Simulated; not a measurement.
**MgS: one candidate of a structure search**

The task: take a trial cell of MgS to zero force and stress, then test the end with a random kick.

Computed with an electronic-structure code (DFT PBE, scalar-relativistic, plane waves, PAW, unless a step's input says otherwise).

**What was measured.**

A printed reference work, data compilation reports, for a bulk crystal of MgS at 294.15 K: lattice constant a 5.2023 Å.

The runs below are set against these values where they give the same quantity.

## (1) The starting structure

Symmetry: Fm-3m, No. 225, cubic system. Conventional cell: a = 5.203 Å, b = 5.203 Å, c = 5.203 Å, α = 90.00°, β = 90.00°, γ = 90.00°. Around Mg (site symmetry m-3m) lie 6 S at 2.60 Å. Around S (site symmetry m-3m) lie 6 Mg at 2.60 Å.

As a file:

```
CELL_PARAMETERS angstrom
0.00000 2.60165 2.60165
2.60165 0.00000 2.60165
2.60165 2.60165 0.00000
ATOMIC_POSITIONS crystal
Mg 0.00000 0.00000 0.00000
S 0.50000 0.50000 0.50000
```

The start is a polymorph listed in a database, not an invented cell.

## (2) A first look at the guess

Contents of input.yaml:

```yaml
crystal:
  lattice:
    - [0.0, 2.60165, 2.60165]
    - [2.60165, 0.0, 2.60165]
    - [2.60165, 2.60165, 0.0]
  atoms:
    - { symbol: Mg, position: [0.0, 0.0, 0.0] }
    - { symbol: S, position: [0.5, 0.5, 0.5] }
basis:
  ecutwfc: 420
kpoints:
  mp_grid: { grid: [6, 6, 6] }
hamiltonian:
  xc: pbe
scf:
  occupations: { method: gaussian, width: 0.1 }
  lower_state_search: "off"
output:
  forces: true
  stress: true
  eigenvalues: true
```

The run is started by

```
dft run input.yaml --threads 1 --pin off --max-ram 2560MiB --backend cpu --events-out ev --progress --plain --runs-dir out
```

The program printed:

```text
Warning: RAYON_NUM_THREADS=1 ignored (pool sized by the plan → 1); use --threads N
Engine: dft, x86_64-unknown-linux-gnu
Pseudopotentials: kind: paw
Pseudopotential: Mg, paw, valence charge 10, recommended cutoff 420 eV (normal), Mg.paw
Pseudopotential: S, paw, valence charge 6, recommended cutoff 420 eV (normal), S.paw
Functional definition: PBE
  parameter kappa = 0.804
  parameter beta = 0.06672455060314922
  exchange = pbe_x(kappa = kappa, mu = beta*pi^2/3)
  correlation = pbe_c(beta = beta)
Crystal: 2 atoms, lattice volume = 35.219 Å³
Basis set: ecut = 420 eV, 701 PW (Γ), exchange–correlation on 50×50×50 points (8 copies of the dense FFT grid, shifted against one another)
Bands: 12, of which v1, the nominal top of the filled ones, is band 8 counted from 1 (7 counted from 0)
Symmetry: 48 space group operations
Space group: Fm-3m (ITA 225), of the structure as read, at distance tolerance 3.3e-5 Å
k-points: 16 of 216
Non-local potential: Mg, projectors of the file, l = 0: 3, l = 1: 2, l = 2: 1
Non-local potential: S, projectors of the file, l = 0: 2, l = 1: 2, l = 2: 2
PAW form: soft (Blöchl's): semilocal exchange-correlation on the pseudo side does not see the compensation charge
PAW one-centre angular grid: Mg, 110 points (default); XC on 64 Gauss nodes
PAW one-centre angular grid: S, 110 points (default); XC on 64 Gauss nodes
Initial density: superposition of atomic densities (neutral atoms: chi_scale 0, normalization atom), corrected by the library's trained network
Initial wavefunctions: pseudopotential atomic-orbital guess
Functional: x = pbe(κ = 0.804, μ = 0.2195149727645171), c = pbe(β = 0.06672455060314922)
SCF iter   1: F=—  HF=-2828.744298 eV  |F-HF|=—  |Δ(HF+E_count)|=         —  Δρ=3.75e-4  dr2=2.49e-5  ethr=1.77e-3  ⟨swp⟩=6.4  Hψ=1158  notcnv=0
preconditioner: auto → none  [insulator: Δε(μ)=2.782 eV  Ē_g=11.749 eV  σ=0.100 eV  W_gap=1.00  n_scr=8 (ndim 8)  ℏωp=17.7 eV  f_vac=0.000  D(μ)=0.00/eV (n_scr^D=0)  ε∞_Penn≈3.3]
SCF iter   2: F=—  HF=-2828.744177 eV  |F-HF|=—  |Δ(HF+E_count)|=   1.21e-4  Δρ=3.24e-4  dr2=5.19e-5  ethr=1.55e-7  ⟨swp⟩=3.0  Hψ=496  notcnv=0
SCF iter   3: F=—  HF=-2828.744175 eV  |F-HF|=—  |Δ(HF+E_count)|=   2.10e-6  Δρ=1.49e-4  dr2=6.24e-6  ethr=1.55e-7  ⟨swp⟩=2.0  Hψ=249  notcnv=0
SCF iter   4: F=—  HF=-2828.744194 eV  |F-HF|=—  |Δ(HF+E_count)|=   1.94e-5  Δρ=7.90e-5  dr2=3.25e-6  ethr=3.90e-8  ⟨swp⟩=2.0  Hψ=256  notcnv=0
SCF iter   5: F=—  HF=-2828.744193 eV  |F-HF|=—  |Δ(HF+E_count)|=   8.78e-7  Δρ=4.00e-5  dr2=8.90e-7  ethr=2.03e-8  ⟨swp⟩=1.0  Hψ=192  notcnv=0
SCF iter   6: F=-2828.744193 eV  HF=-2828.744193 eV  |F-HF|=7.08e-8  |Δ(HF+E_count)|=   2.87e-7  Δρ=1.30e-5  dr2=9.59e-8  ethr=6.25e-10  ⟨swp⟩=3.4  Hψ=684  notcnv=0
SCF 1 converged in 6 iterations: F = -2828.744193 eV  dr2 = 9.59e-8
SCF converged after 6 iterations
Free energy (F): -2828.744193 eV
Harris-Foulkes:  -2828.744193 eV  (|F-HF|=7.08e-8)
Internal energy: -2828.744193 eV  (E = F + TS)
E sigma→0 (E₀):  -2828.744193 eV
Fermi energy:    7.785118 eV
--- Per-component energies (eV) ---
  E_band       = -331.812853
  E_kinetic    = 185.310619
  E_local      = -1665.936202  (includes V_loc(G=0)·N_el)
  E_nonlocal   = 123.406308
  E_hartree    = 593.044810
  E_xc         = -127.751472
  E_vxc        = -127.044704  (∫ρ·V_xc dr)
  E_paw        = -893.078233  (= ΣΔE_a)
  E_vpaw       = -33.637698  (= ΣTr[D̂ρ^β])
  E_aug_tail   = -0.000002  (compensation charges beyond the density's cutoff)
  E_ewald      = -1043.740020
  E_smearing   = -0.000000  (= −TS)
  E_closure    = 0.000000  (closes the sum)
  Σ components = -2828.744193   (vs F -2828.744193, Δ=0.00e0)
--- Forces (eV/Å), atoms counted from 1 ---
  atom   1  Mg    -0.00000000    -0.00000000    -0.00000000
  atom   2  S      0.00000000    -0.00000000    -0.00000000
  max |Σ_I F_I| component: 3.83e-30 eV/Å
--- Stress (GPa, compression-positive) ---
        1.188026      -0.000000      -0.000000
       -0.000000       1.188026      -0.000000
        0.000000       0.000000       1.188026
  P = ⅓ Tr σ = 1.1880 GPa (11.880 kbar)
--- Band table (eV; the first three rows and the last of 16) ---
  k-point 0: bands = ["-68.3318", "-35.0834", "-35.0834", "-35.0834", "-6.2748", "6.3911", "6.3911", "6.3911", "10.1124", "14.3062", "14.3062", "14.3062"]
  k-point 1: bands = ["-68.3318", "-35.0851", "-35.0837", "-35.0837", "-6.0095", "4.7654", "6.2223", "6.2223", "11.2069", "14.0251", "14.5688", "14.5688"]
  k-point 2: bands = ["-68.3316", "-35.0884", "-35.0841", "-35.0841", "-5.3699", "2.5552", "5.9300", "5.9300", "11.1733", "13.7093", "13.7093", "15.7354"]
  k-point 15: bands = ["-68.3314", "-35.0885", "-35.0868", "-35.0860", "-4.5638", "2.6497", "3.8184", "4.1829", "10.8059", "12.5959", "15.5298", "16.1609"]
```

It took 0.42 s on 1 thread of Intel Xeon 6975P-C (Granite Rapids), shared host; peak memory 0.32 GiB.

The probe gives pressure 1.2 GPa, largest force 0.00 eV/Å, gap on this mesh 2.79 eV. The coarse relaxation is skipped.

## (3) Full relaxation

Contents of input.yaml:

```yaml
crystal:
  lattice:
    - [0.0, 2.60165, 2.60165]
    - [2.60165, 0.0, 2.60165]
    - [2.60165, 2.60165, 0.0]
  atoms:
    - { symbol: Mg, position: [0.0, 0.0, 0.0] }
    - { symbol: S, position: [0.5, 0.5, 0.5] }
basis:
  ecutwfc: 420
kpoints:
  mp_grid: { grid: [8, 8, 8] }
hamiltonian:
  xc: pbe
scf:
  occupations: { method: gaussian, width: 0.02 }
output:
  forces: true
  stress: true
  eigenvalues: true
  write_density: true
  write_potential: true
  elf: true
  volumetric_format: npy
relax:
  adjacent_minimum: "off"
  f_tol: 0.01
  max_steps: 80
  cell: { stress_tol: 0.05 }
```

The run is started by

```
dft run input.yaml --threads 1 --pin off --max-ram 2560MiB --backend cpu --events-out ev --progress --plain --runs-dir out
```

The program printed:

```text
Warning: RAYON_NUM_THREADS=1 ignored (pool sized by the plan → 1); use --threads N
[... 9 set-up lines as earlier in the session ...]
Crystal: 2 atoms, lattice volume = 35.219 Å³
Basis set: ecut = 420 eV, 701 PW (Γ), exchange–correlation on 50×50×50 points (8 copies of the dense FFT grid, shifted against one another)
Bands: 12, of which v1, the nominal top of the filled ones, is band 8 counted from 1 (7 counted from 0)
[... 2 set-up lines as earlier in the session ...]
k-points: 29 of 512
[... 8 set-up lines as earlier in the session ...]
SCF iter   1: F=—  HF=-2828.746833 eV  |F-HF|=—  |Δ(HF+E_count)|=         —  Δρ=4.28e-4  dr2=5.03e-5  ethr=1.77e-3  ⟨swp⟩=7.3  Hψ=2177  notcnv=0
preconditioner: auto → none  [insulator: Δε(μ)=2.782 eV  Ē_g=11.751 eV  σ=0.020 eV  W_gap=1.00  n_scr=8 (ndim 8)  ℏωp=17.7 eV  f_vac=0.000  D(μ)=0.00/eV (n_scr^D=0)  ε∞_Penn≈3.3]
SCF iter   2: F=—  HF=-2828.746803 eV  |F-HF|=—  |Δ(HF+E_count)|=   2.96e-5  Δρ=2.94e-4  dr2=3.77e-5  ethr=3.14e-7  ⟨swp⟩=3.1  Hψ=925  notcnv=0
SCF iter   3: F=—  HF=-2828.746838 eV  |F-HF|=—  |Δ(HF+E_count)|=   3.52e-5  Δρ=2.62e-4  dr2=3.70e-5  ethr=2.36e-7  ⟨swp⟩=2.0  Hψ=464  notcnv=0
SCF iter   4: F=—  HF=-2828.746827 eV  |F-HF|=—  |Δ(HF+E_count)|=   1.14e-5  Δρ=9.68e-5  dr2=5.01e-6  ethr=2.31e-7  ⟨swp⟩=2.1  Hψ=410  notcnv=0
iter 5 did not close the SCF: its close was put off for the readings that it lacked (scf_convergence_deferred on its scf_iter line)
SCF iter   5: F=-2828.746825 eV  HF=-2828.746825 eV  |F-HF|=2.89e-8  |Δ(HF+E_count)|=   1.75e-6  Δρ=9.12e-6  dr2=4.09e-8  ethr=3.13e-8  ⟨swp⟩=2.0  Hψ=448  notcnv=0
SCF iter   6: F=-2828.746825 eV  HF=-2828.746825 eV  |F-HF|=1.02e-9  |Δ(HF+E_count)|=   1.14e-8  Δρ=1.52e-6  dr2=1.37e-9  ethr=2.56e-10  ⟨swp⟩=5.6  Hψ=1736  notcnv=0
SCF 1 converged in 6 iterations: F = -2828.746825 eV  dr2 = 1.37e-9
relax step   1: F+E_penalty+E_count = -2828.74682490 eV  Δ(F+E_penalty+E_count) = +0.000e0 eV  max|allowed force component| = 1.298e-30 eV/Å  Δτ_max = 0.0000 Å  P = +1.163 GPa  Ω = 35.219 Å³  (6 SCF iters, dr2 threshold 1.00e-7 eV, accepted)
Crystal: 2 atoms, lattice volume = 35.672 Å³
Basis set: ecut = 420 eV, 725 PW (Γ), exchange–correlation on 50×50×50 points (8 copies of the dense FFT grid, shifted against one another)
Initial density: handed on by an earlier stage of this run
Initial wavefunctions: those handed on with the density
iter 1 solved again at ethr=3.75e-7 eV; its pass at ethr=3.10e-3 eV (dr2=6.00e-5 eV) is discarded
SCF iter   1: F=—  HF=-2828.748713 eV  |F-HF|=—  |Δ(HF+E_count)|=         —  Δρ=3.50e-4  dr2=5.58e-5  ethr=3.75e-7  ⟨swp⟩=2.0  Hψ=2472  notcnv=0
preconditioner: auto → none  [insulator: Δε(μ)=2.765 eV  Ē_g=11.681 eV  σ=0.020 eV  W_gap=1.00  n_scr=8 (ndim 8)  ℏωp=17.6 eV  f_vac=0.000  D(μ)=0.00/eV (n_scr^D=0)  ε∞_Penn≈3.3]
SCF iter   2: F=—  HF=-2828.748704 eV  |F-HF|=—  |Δ(HF+E_count)|=   8.57e-6  Δρ=1.64e-4  dr2=9.57e-6  ethr=3.49e-7  ⟨swp⟩=2.0  Hψ=580  notcnv=0
SCF iter   3: F=—  HF=-2828.748702 eV  |F-HF|=—  |Δ(HF+E_count)|=   1.96e-6  Δρ=3.21e-5  dr2=3.55e-7  ethr=5.98e-8  ⟨swp⟩=2.2  Hψ=447  notcnv=0
SCF iter   4: F=-2828.748702 eV  HF=-2828.748702 eV  |F-HF|=1.06e-8  |Δ(HF+E_count)|=   1.25e-7  Δρ=8.91e-6  dr2=2.44e-8  ethr=1.25e-9  ⟨swp⟩=9.0  Hψ=2304  notcnv=0
SCF 2 converged in 4 iterations: F = -2828.748702 eV  dr2 = 2.44e-8
relax step   2: F+E_penalty+E_count = -2828.74870222 eV  Δ(F+E_penalty+E_count) = -1.877e-3 eV  max|allowed force component| = 1.400e-29 eV/Å  Δτ_max = 0.0000 Å  P = +0.183 GPa  Ω = 35.672 Å³  energy of the carried Pulay correction = -1.202e-5 eV  (4 SCF iters, dr2 threshold 2.00e-7 eV, accepted)
Crystal: 2 atoms, lattice volume = 35.758 Å³
iter 1 solved again at ethr=1.26e-8 eV; its pass at ethr=3.10e-3 eV (dr2=2.01e-6 eV) is discarded
SCF iter   1: F=—  HF=-2828.748736 eV  |F-HF|=—  |Δ(HF+E_count)|=         —  Δρ=6.47e-5  dr2=1.86e-6  ethr=1.26e-8  ⟨swp⟩=2.0  Hψ=2450  notcnv=0
preconditioner: auto → none  [insulator: Δε(μ)=2.758 eV  Ē_g=11.667 eV  σ=0.020 eV  W_gap=1.00  n_scr=8 (ndim 8)  ℏωp=17.6 eV  f_vac=0.000  D(μ)=0.00/eV (n_scr^D=0)  ε∞_Penn≈3.3]
SCF iter   2: F=—  HF=-2828.748750 eV  |F-HF|=—  |Δ(HF+E_count)|=   1.39e-5  Δρ=3.20e-5  dr2=3.57e-7  ethr=1.16e-8  ⟨swp⟩=2.0  Hψ=580  notcnv=0
SCF iter   3: F=-2828.748750 eV  HF=-2828.748750 eV  |F-HF|=5.24e-9  |Δ(HF+E_count)|=   2.38e-8  Δρ=5.21e-6  dr2=6.72e-9  ethr=5.23e-10  ⟨swp⟩=9.3  Hψ=2397  notcnv=0
SCF 3 converged in 3 iterations: F = -2828.748750 eV  dr2 = 6.72e-9
relax step   3: F+E_penalty+E_count = -2828.74875012 eV  Δ(F+E_penalty+E_count) = -4.790e-5 eV  max|allowed force component| = 2.794e-30 eV/Å  Δτ_max = 0.0000 Å  P = +0.004 GPa  Ω = 35.758 Å³  energy of the carried Pulay correction = -1.428e-5 eV  (3 SCF iters, dr2 threshold 8.38e-8 eV, accepted)
Initial wavefunctions: pseudopotential atomic-orbital guess (no wavefunctions were taken with the density)
iter 1 solved again at ethr=5.71e-6 eV; its pass at ethr=3.10e-3 eV (dr2=9.14e-4 eV) is discarded
SCF iter   1: F=—  HF=-2828.748747 eV  |F-HF|=—  |Δ(HF+E_count)|=         —  Δρ=2.05e-5  dr2=1.41e-8  ethr=5.71e-6  ⟨swp⟩=2.1  Hψ=2791  notcnv=0
eigensolver tolerance schedule: the retry pair's looser diagonalisation over-reported the residual by 64782.81 of it (diagonalisation noise at an unbounded share of the residual, at the tolerance the schedule requests for it); recorded, not acted on — ethr = c·dr2/N_el stays at c = 1.0e-1
preconditioner: auto → none  [insulator: Δε(μ)=2.758 eV  Ē_g=11.666 eV  σ=0.020 eV  W_gap=1.00  n_scr=8 (ndim 8)  ℏωp=17.6 eV  f_vac=0.000  D(μ)=0.00/eV (n_scr^D=0)  ε∞_Penn≈3.3]
SCF iter   2: F=—  HF=-2828.748762 eV  |F-HF|=—  |Δ(HF+E_count)|=   1.48e-5  Δρ=1.06e-5  dr2=3.35e-9  ethr=8.82e-11  ⟨swp⟩=3.6  Hψ=791  notcnv=0
SCF iter   3: F=—  HF=-2828.748762 eV  |F-HF|=—  |Δ(HF+E_count)|=   2.56e-7  Δρ=5.82e-6  dr2=9.36e-10  ethr=2.09e-11  ⟨swp⟩=2.4  Hψ=518  notcnv=0
SCF iter   4: F=—  HF=-2828.748763 eV  |F-HF|=—  |Δ(HF+E_count)|=   1.19e-7  Δρ=4.81e-7  dr2=2.74e-11  ethr=5.85e-12  ⟨swp⟩=2.0  Hψ=580  notcnv=0
SCF iter   5: F=-2828.748763 eV  HF=-2828.748763 eV  |F-HF|=3.64e-12  |Δ(HF+E_count)|=  1.27e-11  Δρ=1.29e-7  dr2=2.01e-12  ethr=1.00e-12  ⟨swp⟩=5.0  Hψ=1274  notcnv=0
SCF 4 converged in 5 iterations: F = -2828.748763 eV  dr2 = 2.01e-12
relax step   4: F+E_penalty+E_count = -2828.74876254 eV  Δ(F+E_penalty+E_count) = -1.242e-5 eV  max|allowed force component| = 1.915e-30 eV/Å  Δτ_max = 0.0000 Å  P = +0.004 GPa  Ω = 35.758 Å³  stress off target by 3.94e-3 GPa  SCF on the basis re-selected at this cell (its energy is not comparable with the rows above)  (5 SCF iters)
basis re-selected at this cell: Δ(F+E_penalty+E_count) = -1.242e-5 eV, ΔP = -0.000 GPa vs the last step (what re-selecting the basis moved, of the pressure what is left beyond the Pulay correction that the steps carried, after the strain that the cell walked since its last selection, with what the two solves' SCF thresholds leave and, on support functions, any second-order correction that the steps lacked; it is no measure of the basis error at this ecutwfc). This SCF's stress stands 3.94e-3 GPa from its target on what of the cell is left free (relax.cell.stress_tol is 5.00e-2 GPa) and its largest allowed force component is 1.91e-30 eV/Å (relax.f_tol is 1.00e-2 eV/Å): within both
SCF converged after 5 iterations
Free energy (F): -2828.748763 eV
Harris-Foulkes:  -2828.748763 eV  (|F-HF|=3.64e-12)
Internal energy: -2828.748763 eV  (E = F + TS)
E sigma→0 (E₀):  -2828.748763 eV
Fermi energy:    7.593489 eV
--- Per-component energies (eV) ---
  E_band       = -334.528335
  E_kinetic    = 184.899567
  E_local      = -1673.490874  (includes V_loc(G=0)·N_el)
  E_nonlocal   = 123.390074
  E_hartree    = 595.613153
  E_xc         = -127.571607
  E_vxc        = -126.804402  (∫ρ·V_xc dr)
  E_paw        = -893.120993  (= ΣΔE_a)
  E_vpaw       = -33.749064  (= ΣTr[D̂ρ^β])
  E_aug_tail   = -0.000001  (compensation charges beyond the density's cutoff)
  E_ewald      = -1038.468081
  E_smearing   = -0.000000  (= −TS)
  E_closure    = 0.000000  (closes the sum)
  Σ components = -2828.748763   (vs F -2828.748763, Δ=0.00e0)
--- Forces (eV/Å), atoms counted from 1 ---
  atom   1  Mg    -0.00000000    -0.00000000     0.00000000
  atom   2  S      0.00000000    -0.00000000     0.00000000
  max |Σ_I F_I| component: 3.53e-30 eV/Å
--- Stress (GPa, compression-positive) ---
        0.003936      -0.000000      -0.000000
       -0.000000       0.003936       0.000000
       -0.000000      -0.000000       0.003936
  P = ⅓ Tr σ = 0.0039 GPa (0.039 kbar)
--- Band table (eV; the first three rows and the last of 29) ---
  k-point 0: bands = ["-68.5376", "-35.2892", "-35.2892", "-35.2892", "-6.3657", "6.2148", "6.2148", "6.2148", "9.8185", "14.1403", "14.1403", "14.1403"]
  k-point 1: bands = ["-68.5375", "-35.2901", "-35.2893", "-35.2893", "-6.2174", "5.1789", "6.1169", "6.1169", "10.6246", "13.8205", "14.3795", "14.3795"]
  k-point 2: bands = ["-68.5374", "-35.2922", "-35.2896", "-35.2896", "-5.8174", "3.4493", "5.9031", "5.9031", "11.1194", "13.9918", "13.9918", "14.4224"]
  k-point 28: bands = ["-68.5372", "-35.2930", "-35.2930", "-35.2915", "-4.6953", "3.0596", "3.0596", "3.9035", "11.4074", "14.1241", "14.1241", "14.2162"]
--- Relaxed structure (3 steps of the walk, 3 accepted, 1 SCFs on fresh bases) ---
  F+E_penalty+E_count = -2828.74876254 eV   max|allowed force component| = 1.915e-30 eV/Å   (the final SCF, on the basis selected at the relaxed cell)
  cell:  # Å, volume = 35.7581 Å³
    - [-2.1400562538161482e-33, 2.6148576660927243, 2.6148576660927243]
    - [2.6148576660927243, -8.152595252632945e-34, 2.6148576660927243]
    - [2.6148576660927243, 2.6148576660927243, -2.038148813158236e-34]
  atoms:
    - { symbol: Mg, position: [-2.8916894450117812e-37, 6.747275371948974e-37, 1.4458447226040769e-36] }
    - { symbol: S, position: [0.5, 0.5, 0.5] }
```

Wall time 2.5 s (1 thread of Intel Xeon 6975P-C (Granite Rapids), shared host); peak memory 0.35 GiB.

Relaxation path:

| step | E - E(step 1) (eV/cell) | largest force component (eV/Å) | pressure (GPa) | volume (Å³) |
| --- | --- | --- | --- | --- |
| 1 | 0.0000 | 0.0000 | 1.16 | 35.22 |
| 2 | -0.0019 | 0.0000 | 0.18 | 35.67 |
| 3 | -0.0019 | 0.0000 | 0.00 | 35.76 |
| 4 | -0.0019 | 0.0000 | 0.00 | 35.76 |

Step 1 is the start. Step 4 repeats the geometry before it on a plane-wave basis chosen anew for that cell, so its energy need not be comparable with the rows above.

Lengths and angles in the start's conventional setting:

|  | before | after | change |
| --- | --- | --- | --- |
| a (Å) | 5.203 | 5.230 | +0.5 % |
| b (Å) | 5.203 | 5.230 | +0.5 % |
| c (Å) | 5.203 | 5.230 | +0.5 % |
| volume (Å³/atom) | 17.61 | 17.88 | +1.5 % |
| shortest distance (Å) | 2.602 | 2.615 | +0.5 % |
| space group (0.01 Å) | Fm-3m | Fm-3m | same |

The run keeps the 48 symmetry operations of the start, so it could not have lowered the symmetry.

Axes a, b and c in the maps are those of this run's conventional cell (a, b, c = 5.230, 5.230, 5.230 Å).

Density in a lattice plane of the grid's cell (edges 5.23 and 5.23 Å, at 0.000 of the third edge), which holds Mg and S.

Values in e/Å³, 12 rows by 12 columns:
```
 7.97  1.75  0.14  0.22  0.60  1.10  0.98  1.10  0.60  0.22  0.14  1.75
 0.22  0.14  0.09  0.12  0.28  0.60  0.79  0.60  0.28  0.12  0.09  0.14
 0.28  0.22  0.12  0.09  0.12  0.22  0.28  0.22  0.12  0.09  0.12  0.22
 0.79  0.60  0.28  0.12  0.09  0.14  0.22  0.14  0.09  0.12  0.28  0.60
 0.98  1.10  0.60  0.22  0.14  1.75  7.97  1.75  0.14  0.22  0.60  1.10
 0.04  0.98  0.79  0.28  0.22  7.97 31.42  7.97  0.22  0.28  0.79  0.98
 0.98  1.10  0.60  0.22  0.14  1.75  7.97  1.75  0.14  0.22  0.60  1.10
 0.79  0.60  0.28  0.12  0.09  0.14  0.22  0.14  0.09  0.12  0.28  0.60
 0.28  0.22  0.12  0.09  0.12  0.22  0.28  0.22  0.12  0.09  0.12  0.22
 0.22  0.14  0.09  0.12  0.28  0.60  0.79  0.60  0.28  0.12  0.09  0.14
 7.97  1.75  0.14  0.22  0.60  1.10  0.98  1.10  0.60  0.22  0.14  1.75
31.42  7.97  0.22  0.28  0.79  0.98  0.04  0.98  0.79  0.28  0.22  7.97
```
Columns run along the first of these edges and rows up along the second, over one cell in 12 and 12 even steps from the bottom left corner. Atoms in the plane (fractional): Mg at (0.00, 0.00), Mg at (0.50, 0.50), S at (0.00, 0.50), S at (0.50, 1.00).

ELF in the same plane.

Ten even steps from ' ' (0.01) to '@' (0.87):
```
--====::  --##@@@@@@##--..--##@@@@@@##--  ::====
==--::    ::**%%@@@@@@%%##%%@@@@@@%%**::    ::--
..        ::==**%%@@@@@@@@@@@@@@%%**==::        
....::......::==**%%@@@@@@@@@@%%**==::......::..
######++--......--++##########++--......--++####
@@@@@@%%**==::......::......::......::==**%%@@@@
@@@@@@@@%%**==::        ..        ::==**%%@@@@@@
##%%@@@@@@%%**::    ::--==--::    ::**%%@@@@@@%%
..--##@@@@@@##--  ::====--====::  --##@@@@@@##--
    ++@@@@@@##::  --==::..::==--  ::##@@@@@@++  
..--##@@@@@@##--  ::====--====::  --##@@@@@@##--
##%%@@@@@@%%**::    ::--==--::    ::**%%@@@@@@%%
@@@@@@@@%%**==::        ..        ::==**%%@@@@@@
@@@@@@%%**==::......::......::......::==**%%@@@@
######++--......--++##########++--......--++####
....::......::==**%%@@@@@@@@@@%%**==::......::..
..        ::==**%%@@@@@@@@@@@@@@%%**==::        
==--::    ::**%%@@@@@@%%##%%@@@@@@%%**::    ::--
--====::  --##@@@@@@##--..--##@@@@@@##--  ::====
..::==--  ::##@@@@@@++      ++@@@@@@##::  --==::
```
Columns run along the first of these edges and rows up along the second, over one cell in 24 and 20 even steps from the bottom left corner. Atoms in the plane (fractional): Mg at (0.00, 0.00), Mg at (0.50, 0.50), S at (0.00, 0.50), S at (0.50, 1.00).

Both are smooth fields of the valence electrons: close to the nuclei they are not physical.

Maxima of ELF outside the ion cores: 0.87 in the shell around S, 0.8 Å from S.

(Part 1 of 2 ends here.)
